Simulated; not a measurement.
# B2Pd3Pt: a bulk modulus from differences

It was reached by relaxing an invented guess, and it needn't be the stable form of this composition.

Level of theory: DFT PBE, scalar-relativistic, plane waves, PAW. The final run on the 6-atom cell used 420 eV, a Γ-centred 8×10×6 mesh, 0.10 eV smearing and no spin polarisation.

```yaml
crystal:
  lattice:
    - [4.73862, 0.00000, 0.00000]
    - [0.00000, 3.18721, 0.00000]
    - [-0.08744, 0.00000, 5.17776]
  atoms:
    - { symbol: B, position: [0.00290, 0.00000, 0.00348] }
    - { symbol: B, position: [0.49281, 0.50000, 0.49595] }
    - { symbol: Pd, position: [0.24364, 0.50000, 0.84249] }
    - { symbol: Pd, position: [0.75605, 0.50000, 0.15560] }
    - { symbol: Pd, position: [0.74781, 0.00000, 0.65891] }
    - { symbol: Pt, position: [0.25678, 0.00000, 0.34356] }
```

The cell was set to several volumes, with shape and atoms relaxed at each where symmetry leaves them free. Pressure is positive in compression, and energies count from the lowest row. No row has a gap on its mesh.

```tsv
row	V (Å³/atom)	P (GPa)	ΔE (meV/atom)
1	11.469	32.36	138.8
2	11.860	21.96	72.9
3	12.251	?	?
4	12.642	6.00	7.0
5	13.033	0.00	0.0
6	13.424	-4.91	6.3
7	13.815	-8.85	23.3
8	14.337	-12.65	58.9
```

Question: Find B = −V·ΔP/ΔV from rows 4 and 6 and from rows 1 and 2, and from the two its slope B′ and its value B0 at zero pressure.

Answer: Rows 4 and 6 give −(12.642 + 13.424)/2 × (-4.91 − (6.00))/(13.424 − 12.642) = 181.8 GPa at a mean pressure of 0.54 GPa. Rows 1 and 2 give −(11.469 + 11.860)/2 × (21.96 − (32.36))/(11.860 − 11.469) = 310.3 GPa at a mean pressure of 27.16 GPa. So B′ = (310.3 − 181.8)/(27.16 − (0.54)) = 4.83 and B0 = 181.8 − 4.83 × (0.54) = 179.2 GPa. A third-order Birch–Murnaghan fit to all the energies gives B0 = 178.7 GPa and B′ = 5.6.

Question: Estimate the pressure and energy of row 3.

Answer: From row 5, V0 = 13.033 × (1 + (0.00)/179.2) = 13.033 Å³/atom. Murnaghan's form P = (B0/B′)·[(V0/V)^B′ − 1] gives (179.2/4.83) × [(13.033/12.251)^4.83 − 1] = 12.92 GPa; the computed pressure is 13.26 GPa, so the estimate is off by -0.34 GPa. The work of compression from row 4, with the mean of the two pressures, gives ΔE = 7.0 + (12.92 + 6.00)/2 × (12.642 − 12.251)/160.2 × 1000 = 30.1 meV/atom (1 eV/Å³ = 160.2 GPa); the computed value is 30.2 meV/atom.

These runs have no spin–orbit coupling, which can matter for Pt. All volumes keep the k mesh of the relaxed cell. A later test with randomly moved atoms came back to the same energy, though modes that don't fit the test's cell weren't probed.

Wall-clock times with 6 atoms in the input, where recorded: PBE cell relaxation (2 runs), 25 s to 3.7 min each; PBE fixed-volume relaxation (7 runs), 2.2 to 3.5 min each. They ran on one thread of Intel Xeon 6975P-C (Granite Rapids). Launch command: `dft run input.yaml --threads 1 --pin off --max-ram 2560MiB --backend cpu --events-out ev --progress --plain --runs-dir out`. This isn't a like-for-like benchmark. The hosts were shared with other jobs. The program was a development build.
